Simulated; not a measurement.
Computed with DFT PBE, scalar-relativistic, plane waves, PAW. Settings: cutoff 420 eV, Γ-centred meshes spaced at most about 0.3 Å⁻¹ (2π included), Gaussian smearing. No spin polarisation.

All energies are static (0 K, no zero-point motion).

Two relaxed structures of SiGe3O8:

A.

```
Si Ge O
1.0
     5.55721    0.00000    0.00000
    -2.77861    4.81269    0.00000
     0.00000    0.00000    9.10198
Si Ge O
1 3 8
Direct
  0.00000 0.00000 0.93838
  0.66667 0.33333 0.05403
  0.00000 0.00000 0.57055
  0.66667 0.33333 0.43478
  0.66667 0.33333 0.24466
  0.00000 0.00000 0.76071
  0.83944 0.67888 0.99533
  0.83304 0.16696 0.50363
  0.32112 0.16056 0.99533
  0.83304 0.66608 0.50363
  0.83944 0.16056 0.99533
  0.33392 0.16696 0.50363
```

B.

```
Si Ge O
1.0
     4.41457   -2.85290    0.00000
     4.41457    2.85290    0.00000
    -0.01582    0.00000    4.42958
Si Ge O
1 3 8
Direct
  0.00000 0.00000 0.00000
  0.50000 0.50000 0.00000
  0.50000 0.00000 0.50000
  0.00000 0.50000 0.50000
  0.84785 0.84785 0.70681
  0.35094 0.35094 0.68523
  0.64906 0.64906 0.31477
  0.15215 0.15215 0.29319
  0.33170 0.85723 0.81232
  0.85723 0.33170 0.81232
  0.66830 0.14277 0.18768
  0.14277 0.66830 0.18768
```

Task: Which would you expect to be lower, and how large is the difference?

Result: B is lower, by 44 meV/atom. A has space group P3m1 (No. 156), 20.3 Å³/atom and a gap of 3.13 eV on its mesh; B has Si and Ge ordered on rutile sites, space group C2/m (No. 12), 9.3 Å³/atom and a gap of 1.91 eV. Counting O atoms around Ge and Si (those within 1.25 times the shortest such distance or 1.15 times the sum of covalent radii, 1.27 where that leaves under three), A has Si 4, Ge 4 and B has Si 6, Ge 6. The denser one is the lower, and pressure would at first widen the difference. In A, Si has 4 O at 1.62–1.63 Å; Ge on its first site is surrounded by 4 O at 1.74–1.75 Å; O on a site of symmetry 3m has 2 Ge at 1.73–1.74 Å; 5 more sites not described. In B, Si is surrounded by 6 O at 1.80–1.87 Å; around Ge on a site of symmetry 2/m lie 6 O at 1.91 Å; around O on a site of symmetry m lie 1 Si at 1.87 Å and 2 Ge at 1.90 Å; 3 more sites not described. Both come from invented guesses. Shaken at random and relaxed again, B came back. The lowest form computed isn't among them: it has space group P-4 (No. 81), 16.3 Å³/atom and lies 62 meV/atom below the best shown.

Kohn–Sham gaps at this level usually fall short of measured ones. Cells without such a test can be saddle points. Some structure types and database cells were kept out of the candidates from the start, so a known form may be missing.
